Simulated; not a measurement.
An input:

```yaml
crystal:
  lattice:
    - [-3.5785572409, 3.5786409882, 1.470697724]
    - [3.5786409882, -3.5785572409, 1.470697724]
    - [1.8697186148, 1.8697186148, -1.4705443407]
  atoms:
    - { symbol: Ta, position: [0.9999327545, 6.72455e-05, 0.0] }
    - { symbol: Ta, position: [0.7500672455, 0.2499327545, 0.5] }
hamiltonian:
  xc: revpbe
  pseudopotentials:
    kind: paw
    paw:
      Ta: "pseudopotentials/Ta.paw"
basis:
  ecutwfc: 420
  fft_grid_basis: typed
kpoints:
  mp_grid: { grid: [14, 14, 14], shift: [0, 0, 0] }
magnetization:
  spin_polarized: false
scf:
  occupations: { method: fermi_dirac, width: 0.1 }
  lower_state_search: "off"
output:
  stress: true
```

and its output:

```
Engine: dft, aarch64-unknown-linux-gnu
Pseudopotentials: kind: paw
Pseudopotential: Ta, paw, valence charge 13, recommended cutoff 420 eV (normal) 
Functional definition: revPBE
  parameter kappa = 1.245
  parameter beta = 0.06672455060314922
  exchange = pbe_x(kappa = kappa, mu = beta*pi^2/3)
  correlation = pbe_c(beta = beta)
Crystal: 2 atoms, lattice volume = 39.362 Å³
Basis set: ecut = 420 eV, 769 PW (Γ)
Bands: 17, of which v1, the nominal top of the filled ones, is band 13 counted from 1 (12 counted from 0)
Symmetry: 4 space group operations
Space group: C2/c (ITA 15), of the structure as read, at distance tolerance 3.4e-5 Å
k-points: 744 of 2744
Non-local potential: Ta, projectors of the file, l = 0: 3, l = 1: 2, l = 2: 2, l = 3: 1
PAW form: soft (Blöchl's): semilocal exchange-correlation on the pseudo side does not see the compensation charge
PAW frozen core: Ta, regenerated for the run's functional, and the local potential with it (the file was generated under x = pbe(κ = 0.804, μ = 0.2195149727645171), c = pbe(β = 0.06672455060314922))
PAW one-centre angular grid: Ta, 590 points (default); XC on 64 Gauss nodes
Initial density: superposition of atomic densities (neutral atoms: chi_scale 0, normalization atom), corrected by the library's trained network
Initial wavefunctions: pseudopotential atomic-orbital guess
Functional: x = revpbe(κ = 1.245, μ = 0.2195149727645171), c = pbe(β = 0.06672455060314922)
SCF iter   1: F=—  HF=-19882.122083 eV  |F-HF|=—  |Δ(HF+E_count)|=         —  Δρ=5.42e-3  dr2=5.25e-3  ethr=1.77e-3  ⟨swp⟩=5.0  Hψ=56315  notcnv=0
SCF iter   2: F=—  HF=-19882.122865 eV  |F-HF|=—  |Δ(HF+E_count)|=   7.82e-4  Δρ=3.33e-3  dr2=2.24e-3  ethr=2.02e-5  ⟨swp⟩=1.6  Hψ=20363  notcnv=0
SCF iter   3: F=—  HF=-19882.123098 eV  |F-HF|=—  |Δ(HF+E_count)|=   2.33e-4  Δρ=3.80e-4  dr2=2.45e-5  ethr=8.60e-6  ⟨swp⟩=1.9  Hψ=14594  notcnv=0
SCF iter   4: F=—  HF=-19882.123097 eV  |F-HF|=—  |Δ(HF+E_count)|=   7.17e-7  Δρ=1.29e-4  dr2=3.35e-6  ethr=9.42e-8  ⟨swp⟩=2.3  Hψ=19512  notcnv=0
iter 5 did not close the SCF: its close was put off for the readings that it lacked (scf_convergence_deferred on its scf_iter line)
SCF iter   5: F=-19882.123097 eV  HF=-19882.123097 eV  |F-HF|=2.40e-10  |Δ(HF+E_count)|=   1.55e-7  Δρ=1.73e-5  dr2=6.84e-8  ethr=1.29e-8  ⟨swp⟩=2.0  Hψ=21213  notcnv=0
SCF iter   6: F=-19882.123098 eV  HF=-19882.123098 eV  |F-HF|=2.22e-9  |Δ(HF+E_count)|=   1.31e-8  Δρ=4.05e-6  dr2=5.11e-9  ethr=2.63e-10  ⟨swp⟩=2.0  Hψ=46208  notcnv=0
SCF 1 converged in 6 iterations: F = -19882.123098 eV  dr2 = 5.11e-9
SCF converged after 6 iterations
Free energy (F): -19882.123098 eV
Harris-Foulkes:  -19882.123098 eV  (|F-HF|=2.22e-9)
Internal energy: -19882.044715 eV  (E = F + TS)
E sigma→0 (E₀):  -19882.083906 eV
Entropy (-TS):   -0.078383 eV (-39.191 meV/atom)
Fermi energy:    17.104735 eV
--- Per-component energies (eV) ---
  E_band       = -254.020421
  E_kinetic    = 726.891728
  E_local      = -1201.669996  (includes V_loc(G=0)·N_el)
  E_nonlocal   = 26.763691
  E_hartree    = 411.460368
  E_xc         = -435.524503
  E_vxc        = -405.406603  (∫ρ·V_xc dr)
  E_paw        = -16809.768336  (= ΣΔE_a)
  E_vpaw       = -223.518030  (= ΣTr[D̂ρ^β])
  E_aug_tail   = 0.000308  (compensation charges beyond the density's cutoff)
  E_ewald      = -2600.159432
  E_core_change = -0.038542  (= ΣΔE_core)
  E_smearing   = -0.078383  (= −TS)
  E_closure    = -0.000000  (closes the sum)
  Σ components = -19882.123098   (vs F -19882.123098, Δ=0.00e0)
--- Stress (GPa, compression-positive) ---
       -6.877712      -0.364104      -0.005135
       -0.364104      -6.877712      -0.005135
       -0.005135      -0.005135      -6.383551
  P = ⅓ Tr σ = -6.7130 GPa (-67.130 kbar)
```

Run time: the revPBE equation of state behind this (2 atoms in its input) took 14 s (wall time) on 2 threads of Arm Neoverse V1. The host was shared, so the time is rough. The program was a development build.
